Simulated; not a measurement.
input.yaml

```yaml
crystal:
  lattice:
    - [-1.6284396167, 1.6284396167, 1.6284396167]
    - [1.6284396167, -1.6284396167, 1.6284396167]
    - [1.6284396167, 1.6284396167, -1.6284396167]
  atoms:
    - { symbol: Al, position: [0.0, 0.0, 0.0] }
hamiltonian:
  xc: rpbe
  pseudopotentials:
    kind: paw
    paw:
      Al: "pseudopotentials/Al.paw"
basis:
  ecutwfc: 420
  fft_grid_basis: typed
kpoints:
  mp_grid: { grid: [22, 22, 22], shift: [0, 0, 0] }
magnetization:
  spin_polarized: false
scf:
  occupations: { method: fermi_dirac, width: 0.1 }
```

Output

```
Engine: dft, aarch64-unknown-linux-gnu
Pseudopotentials: kind: paw
Pseudopotential: Al, paw, valence charge 3, recommended cutoff 420 eV (normal) 
Functional definition: RPBE
  parameter kappa = 0.804
  parameter beta = 0.06672455060314922
  exchange = rpbe_x(kappa = kappa, mu = beta*pi^2/3)
  correlation = pbe_c(beta = beta)
Crystal: 1 atoms, lattice volume = 17.273 Å³
Basis set: ecut = 420 eV, 321 PW (Γ)
Bands: 6, of which v1, the nominal top of the filled ones, is band 2 counted from 1 (1 counted from 0)
Symmetry: 48 space group operations
Space group: Im-3m (ITA 229), of the structure as read, at distance tolerance 2.6e-5 Å
k-points: 328 of 10648
Non-local potential: Al, projectors of the file, l = 0: 2, l = 1: 2, l = 2: 1
PAW form: soft (Blöchl's): semilocal exchange-correlation on the pseudo side does not see the compensation charge
PAW frozen core: Al, regenerated for the run's functional, and the local potential with it (the file was generated under x = pbe(κ = 0.804, μ = 0.2195149727645171), c = pbe(β = 0.06672455060314922))
PAW one-centre angular grid: Al, 110 points (default); XC on 64 Gauss nodes
Initial density: superposition of atomic densities (neutral atoms: chi_scale 0, normalization atom), corrected by the library's trained network
Initial wavefunctions: pseudopotential atomic-orbital guess
Functional: x = rpbe, c = pbe(β = 0.06672455060314922)
SCF iter   1: F=—  HF=-540.355557 eV  |F-HF|=—  |Δ(HF+E_count)|=         —  Δρ=2.48e-3  dr2=1.12e-3  ethr=1.77e-3  ⟨swp⟩=4.5  Hψ=16795  notcnv=0
SCF iter   2: F=—  HF=-540.355238 eV  |F-HF|=—  |Δ(HF+E_count)|=   3.20e-4  Δρ=1.15e-3  dr2=2.37e-4  ethr=3.73e-5  ⟨swp⟩=1.0  Hψ=4592  notcnv=0
SCF iter   3: F=—  HF=-540.355162 eV  |F-HF|=—  |Δ(HF+E_count)|=   7.57e-5  Δρ=2.15e-5  dr2=3.69e-8  ethr=7.90e-6  ⟨swp⟩=2.0  Hψ=2404  notcnv=0
SCF iter   4: F=—  HF=-540.355162 eV  |F-HF|=—  |Δ(HF+E_count)|=   1.56e-7  Δρ=3.63e-6  dr2=9.82e-10  ethr=1.23e-9  ⟨swp⟩=2.2  Hψ=2489  notcnv=0
iter 5 did not close the SCF: its close was put off for the readings that it lacked (scf_convergence_deferred on its scf_iter line)
SCF iter   5: F=-540.355162 eV  HF=-540.355162 eV  |F-HF|=9.32e-12  |Δ(HF+E_count)|=   1.70e-9  Δρ=2.87e-7  dr2=6.42e-12  ethr=3.27e-11  ⟨swp⟩=2.0  Hψ=2425  notcnv=0
SCF iter   6: F=-540.355162 eV  HF=-540.355162 eV  |F-HF|=2.27e-13  |Δ(HF+E_count)|=  9.44e-12  Δρ=9.65e-9  dr2=7.13e-15  ethr=1.00e-12  ⟨swp⟩=1.0  Hψ=4804  notcnv=0
SCF 1 converged in 6 iterations: F = -540.355162 eV  dr2 = 7.13e-15
SCF converged after 6 iterations
Free energy (F): -540.355162 eV
Harris-Foulkes:  -540.355162 eV  (|F-HF|=2.27e-13)
Internal energy: -540.341519 eV  (E = F + TS)
E sigma→0 (E₀):  -540.348341 eV
Entropy (-TS):   -0.013643 eV (-13.643 meV/atom)
Fermi energy:    7.580287 eV
--- Per-component energies (eV) ---
  E_band       = 9.899894
  E_kinetic    = 22.025038
  E_local      = 9.490308  (includes V_loc(G=0)·N_el)
  E_nonlocal   = 10.063815
  E_hartree    = 0.060856
  E_xc         = -39.542825
  E_vxc        = -28.435562  (∫ρ·V_xc dr)
  E_paw        = -470.015778  (= ΣΔE_a)
  E_vpaw       = -3.365415  (= ΣTr[D̂ρ^β])
  E_aug_tail   = -0.000001  (compensation charges beyond the density's cutoff)
  E_ewald      = -72.405670
  E_core_change = -0.017261  (= ΣΔE_core)
  E_smearing   = -0.013643  (= −TS)
  E_closure    = 0.000000  (closes the sum)
  Σ components = -540.355162   (vs F -540.355162, Δ=0.00e0)
```

Cost: the run behind this took 0.81 s (wall time) on 2 threads (processor not recorded). The program was a development build.
